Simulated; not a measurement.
Computed with an electronic-structure code, DFT PBE, scalar-relativistic, plane waves, PAW. All cells share a 420 eV cutoff and Γ-centred k meshes spaced at most about 0.3 Å⁻¹ (about 0.25 or finer for metals, 2π included). No spin polarisation.

Each guess is relaxed in cell and atoms at zero pressure, on a coarse mesh first where it starts far from rest and then on a converged one. The steps can't lower the symmetry of the start, but it can rise. Energies are static (0 K, no zero-point motion).

Two unrelaxed guesses for Sn₂Ge₃:

A.

```
Sn Ge
1.0
     4.19662   -2.64544    0.00000
     4.19662    2.64544    0.00000
    -2.12588    0.00000    5.13408
Sn Ge
2 3
Direct
  0.40000 0.40000 0.20000
  0.60000 0.60000 0.80000
  0.80000 0.80000 0.40000
  0.20000 0.20000 0.60000
  0.00000 0.00000 0.00000
```

B.

```
Sn Ge
1.0
     1.59141    0.91880   12.99380
    -1.59141    0.91880   12.99380
     0.00000   -1.83760   12.99380
Sn Ge
2 3
Direct
  0.30000 0.30000 0.30000
  0.70000 0.70000 0.70000
  0.90000 0.90000 0.90000
  0.50000 0.50000 0.50000
  0.10000 0.10000 0.10000
```

**Question.** Where do they end, and which end is lower?

**Answer.** A ends lower, by 31 meV/atom. A: C2/m at 22.8 Å³/atom → C2/m at 23.0 Å³/atom; B: R-3m at 22.8 Å³/atom → R-3m at 23.2 Å³/atom. Counting Ge atoms around Sn (those within 1.25 times the shortest such distance or 1.15 times the sum of covalent radii; a plus sign parts nearer from farther groups; the shortest distance is added where it is long for a bond), the end of A has Sn 7+3 from 3.1 Å and the end of B has Sn 3 from 3.2 Å. End of A. Conventional cell: a = 8.785 Å, b = 5.306 Å, c = 5.286 Å, β = 111.3°. Sn is surrounded by 7 Ge at 3.11–3.14 Å, 2 Sn at 3.31–3.32 Å, 2 Sn at 3.54 Å and 3 Ge at 3.68–3.74 Å; Ge on a site of symmetry m has 2 Ge at 2.76–2.87 Å, 4 Sn at 3.12–3.14 Å, 3 Ge at 3.13–3.23 Å and 3 Sn at 3.68–3.74 Å; Ge on a site of symmetry 2/m is surrounded by 2 Ge at 2.76 Å, 6 Sn at 3.11–3.13 Å and 2 Ge at 3.23 Å. End of B. Conventional cell: a = 3.302 Å, c = 36.880 Å. Sn has 3 Ge at 3.16 Å, 6 Sn at 3.30 Å and 3 Sn at 3.52 Å; around Ge on a site of symmetry 3m lie 3 Ge at 2.87 Å, 3 Sn at 3.16 Å and 6 Ge at 3.30 Å; around Ge on a site of symmetry -3m lie 6 Ge at 2.87 Å and 6 Ge at 3.30 Å.

Ends held by symmetry can be saddle points. Neither end is the lowest form computed: that has the tetradymite type, space group R-3m (No. 166) and lies 62 meV/atom below the better end. Even the lowest of the cells shown lies +0.22 eV/atom against the elements. Some structure types and database cells were kept out of the candidates from the start, so a known form may be missing.
